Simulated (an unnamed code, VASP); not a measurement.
## MgO2: VASP beside the unnamed code

INCAR

```
SYSTEM = MgO2
PREC = Accurate
ENCUT = 600
EDIFF = 1E-6
ISMEAR = 0
SIGMA = 0.02
LREAL = .False.
LASPH = .True.
NELM = 100
ALGO = Normal
ISIF = 3
LWAVE = .False.
LCHARG = .False.
GGA = PE
IBRION = 2
NSW = 100
EDIFFG = -0.005
```

Contents of KPOINTS:

```
Automatic mesh
0
Gamma
  8 8 8
  0 0 0
```

File POSCAR:

```
MgO2
1.0
   -2.2157153396      2.2157153396      2.7308077138
    2.2157153396     -2.2157153396      2.7308077138
    2.2157153396      2.2157153396     -2.7308077138
Mg O
2 4
Direct
    0.2500000000      0.2500000000      0.0000000000
    0.7500000000      0.7500000000      0.0000000000
    0.1195632114      0.6195632114      0.7391264228
    0.6195632114      0.8804367886      0.5000000000
    0.8804367886      0.3804367886      0.2608735772
    0.3804367886      0.1195632114      0.5000000000
```

Input for the unnamed code:

```yaml
crystal:
  lattice:
    - [-2.2157153396, 2.2157153396, 2.7308077138]
    - [2.2157153396, -2.2157153396, 2.7308077138]
    - [2.2157153396, 2.2157153396, -2.7308077138]
  atoms:
    - { symbol: Mg, position: [0.25, 0.25, 0.0] }
    - { symbol: Mg, position: [0.75, 0.75, 0.0] }
    - { symbol: O, position: [0.1195632114, 0.6195632114, 0.7391264228] }
    - { symbol: O, position: [0.6195632114, 0.8804367886, 0.5] }
    - { symbol: O, position: [0.8804367886, 0.3804367886, 0.2608735772] }
    - { symbol: O, position: [0.3804367886, 0.1195632114, 0.5] }
basis:
  ecutwfc: 420
kpoints:
  mp_grid: { grid: [8, 8, 8] }
hamiltonian:
  xc: pbe
scf:
  occupations: { method: gaussian, width: 0.02 }
output:
  forces: true
  stress: true
  eigenvalues: true
  write_density: true
  write_potential: true
  elf: true
  volumetric_format: npy
relax:
  adjacent_minimum: "off"
  f_tol: 0.005
  max_steps: 80
  cell: { stress_tol: 0.05 }
```

The cell was built by a generator and needn't be a form met in nature.

Alike in both runs: task relaxation of cell and atoms; functional PBE; k mesh 8 × 8 × 8; occupations gaussian, width 0.02 eV; no spin polarisation.

|  | VASP | unnamed code |
| --- | --- | --- |
| version | VASP 6.6.1 | unnamed code |
| potentials or method | VASP PAW PBE potentials, release 64 (Mg, O) | scalar-relativistic, plane waves, PAW |
| plane-wave cutoff (eV) | 600 | 420 |
| valence electrons in the cell | 28 | 44 |

```csv
,VASP,unnamed code,unnamed code less VASP
"gap on the k mesh at the Fermi level, each at its own relaxed structure (eV)",2.65,2.72,+0.078
relaxed volume (Å³/atom),8.88,8.94,+0.056
relaxed cell length with the largest relative difference (Å),4.148,4.157,+0.0091
```

The two sets of potentials don't hold the same shells in valence.

A k mesh can miss the band edges. As with any semilocal functional, this PBE gap is likely too small.

Time and hardware:

|  | VASP | unnamed code |
| --- | --- | --- |
| wall time | not given | 37 s |
| run on | 1 core | 1 thread |
| processor | Intel Xeon Platinum 8259CL (Skylake/Cascade Lake) | AMD EPYC 7R43 (Zen 3) |
| launch command | `mpirun -np 1 vasp_std > vasp.out` | `dft run input.yaml --threads 1 --pin off --max-ram 2560MiB --backend cpu --events-out ev --progress --plain --runs-dir out` |

Each run was timed once on a host shared with other jobs, which can slow it. The unnamed code's time covers its whole relaxation, of 6 steps. The unnamed code was a development build. These times show the scale of the cost.
